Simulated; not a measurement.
# YbSi2 (AlB2 type): zero-pressure volume and bulk modulus with PBE + D4

One table from this session's results is given with a row withheld; the runs are named, their logs left out.

Program: an electronic-structure code. Level of theory: DFT PBE + D4, scalar-relativistic, plane waves, PAW. These are calculated values, not measurements.

2 further runs of the same task are left out: 1 that didn't finish, 1 set aside as unsound or not needed.

### The structure to begin with

It takes space group P6/mmm (No. 191, hexagonal). Conventional cell: a = 3.946 Å, b = 3.946 Å, c = 3.719 Å, α = 90.00°, β = 90.00°, γ = 120.00°. Around Yb (site symmetry 6/mmm) lie 12 Si at 2.94 Å. Around Si (site symmetry -6m2) lie 3 Si at 2.28 Å and 6 Yb at 2.94 Å.

Structure file:

```
Yb Si
1.0
     3.94590    0.00000    0.00000
    -1.97295    3.41725    0.00000
     0.00000    0.00000    3.71927
Yb Si
1 2
Direct
  0.00000 0.00000 0.00000
  0.33333 0.66667 0.50000
  0.66667 0.33333 0.50000
```

At PBE, an earlier run found 9.00 GPa for this cell of 16.717 Å³/atom (8×8×6 mesh), metallic. The cell is compressed at this level.

The first run:

Contents of input.yaml:

```yaml
crystal:
  lattice:
    - [3.9458968748, 1.0e-10, 0.0]
    - [-1.9729484375, 3.4172469342, 0.0]
    - [0.0, 0.0, 3.7192682588]
  atoms:
    - { symbol: Yb, position: [0.0, 0.0, 0.0] }
    - { symbol: Si, position: [0.3333333333, 0.6666666667, 0.5] }
    - { symbol: Si, position: [0.6666666667, 0.3333333333, 0.5] }
basis:
  ecutwfc: 420
  ecutrho_ratio: 4
kpoints:
  mp_grid: { grid: [8, 8, 6] }
hamiltonian:
  xc: pbe
  dispersion: d4
scf:
  occupations: { method: gaussian, width: 0.05 }
output:
  forces: true
  stress: true
  eigenvalues: true
relax:
  f_tol: 0.02
  max_steps: 40
  cell: { stress_tol: 0.2, fix: [volume] }
```

Run with:

```
> dft run input.yaml --threads 4 --pin off --max-ram 6144MiB --backend cpu --events-out ev --progress --plain --runs-dir out
```

Steps of the session up to this table: At the given cell; Stepping to 17.278 Å³/atom; Stepping to 17.611 Å³/atom; Volume × 0.98 of the new zero; Volume × 1.02 of the new zero; Volume × 0.96 of the new zero; Volume × 1.04 of the new zero.

One of the session's tables, all rows but one given; the rest of the session is left out.

It belongs to the step «Energy and pressure against volume». 

```
volume (Å³/atom)  energy (meV/atom)  pressure (GPa)
          16.906               8.16            3.85
          17.258                  ?               ?
          17.611               0.00            0.09
          17.963               1.58           -1.37
          18.315               5.99           -2.61
```

Estimate the missing values for volume (Å³/atom) = 17.258.

Worked estimate for «energy (meV/atom)». A straight line through the neighbours (16.906, 8.16) and (17.611, 0.00) gives 8.16 + (0.00 − 8.16) × (17.258 − 16.906) / (17.611 − 16.906) = 4.09; a parabola fitted to 3 rows on both sides gives 2.20.

**Answer.** energy (meV/atom): 1.98; pressure (GPa): 1.86. In «energy (meV/atom)» the line misses by +2.11 and the parabola by +0.22.

Timing: 8 of the runs behind this (inputs of 3 atoms) took 2.2 to 6.2 s of wall time each (median 3.2 s), on 4 threads of Arm Neoverse V1. For example: PBE fixed-volume relaxation, 6.2 s. The hosts were shared, and the program was a development build.
